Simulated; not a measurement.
This guess for ZrGe₅ is about to be relaxed.

```cif
data_structure
_symmetry_space_group_name_H-M 'P 1'
_symmetry_Int_Tables_number 1
_cell_length_a 5.0729
_cell_length_b 5.0729
_cell_length_c 4.8990
_cell_angle_alpha 90.000
_cell_angle_beta 90.000
_cell_angle_gamma 90.000
_cell_volume 126.07
loop_
_atom_site_label
_atom_site_type_symbol
_atom_site_fract_x
_atom_site_fract_y
_atom_site_fract_z
_atom_site_occupancy
Zr1 Zr 0.50000 0.50000 0.50000 1
Ge1 Ge 0.78719 0.50000 0.00000 1
Ge2 Ge 0.21281 0.50000 0.00000 1
Ge3 Ge 0.50000 0.78719 0.00000 1
Ge4 Ge 0.50000 0.21281 0.00000 1
Ge5 Ge 0.00000 0.00000 0.50000 1
```

All numbers below come from DFT PBE, scalar-relativistic, plane waves, PAW. Cutoff 420 eV, Gaussian smearing, Γ-centred meshes. Cell and atoms relax first on a coarse mesh and then on a finer one. In between, the cell is made exact in the group found at 0.06 Å. In metals the finer mesh still leaves noise of several meV/atom or more. The steps can't lower the symmetry of their start. No spin polarisation in the relaxation; trial moments died out in a coarse test.

A guess keeps its type if space group and coordination stay and the shape of the cell changes little (axis ratios within about 15 %, angles within 6°); the volume may change.

Problem. Will the relaxed cell still be of the starting type?

Solution. It doesn't keep its type. The symmetry stays P4/mmm (No. 123). The volume per atom grows by 20.3 %, from 21.0 to 25.3 Å³. The shortest distance goes from 2.06 Å (Ge–Ge) to 2.39 Å (Ge–Ge). The ratio c/a of the conventional cell changes by a factor of 0.61. Counting neighbours within 15 % of an atom's shortest distance, the start has Ge 3/20, Zr 8 and the end Ge 3/18, Zr 8. In detail, at the end Zr has 8 Ge at 2.73 Å; Ge on a site of symmetry m2m is surrounded by 1 Ge at 2.39 Å, 2 Zr at 2.73 Å, 2 Ge at 2.80 Å and 7 Ge at 3.77–3.96 Å; Ge on a site of symmetry 4/mmm is surrounded by 18 Ge at 3.77–3.88 Å (long against covalent radii, as for large ions).

```
Zr Ge
1.0
     6.34618    0.00000    0.00000
     0.00000    6.34618    0.00000
     0.00000    0.00000    3.76500
Zr Ge
1 5
Direct
  0.50000 0.50000 0.50000
  0.81182 0.50000 0.00000
  0.18818 0.50000 0.00000
  0.50000 0.81182 0.00000
  0.50000 0.18818 0.00000
  0.00000 0.00000 0.50000
```

The last run used a 6×6×10 mesh (in the run's order of axes) for its 6-atom cell and Gaussian smearing of 0.10 eV. Ge stands nearly free of neighbours here, and without spin polarisation the energy of such atoms comes out too high. A structure relaxed within its symmetry needn't be a true minimum. Another cell of ZrGe5 relaxed alike, in P-62m, lies 0.47 eV/atom lower, so this cell isn't the stable form at this level.

In counts of neighbours, a slash parts the counts of unlike sites.

Wall time of the runs with 6 atoms in the input, where recorded: PBE single point (2 runs), 7.6 to 36 s each; PBE cell relaxation (3 runs), 2.1 to 3.4 min each. They ran on one thread of Arm Neoverse V1. Launch command: `dft run input.yaml --threads 1 --pin off --max-ram 2560MiB --backend cpu --events-out ev --progress --plain --runs-dir out`. The times give a sense of scale, and aren't a controlled comparison. The hosts were shared, so the times are rough. The program was a development build.
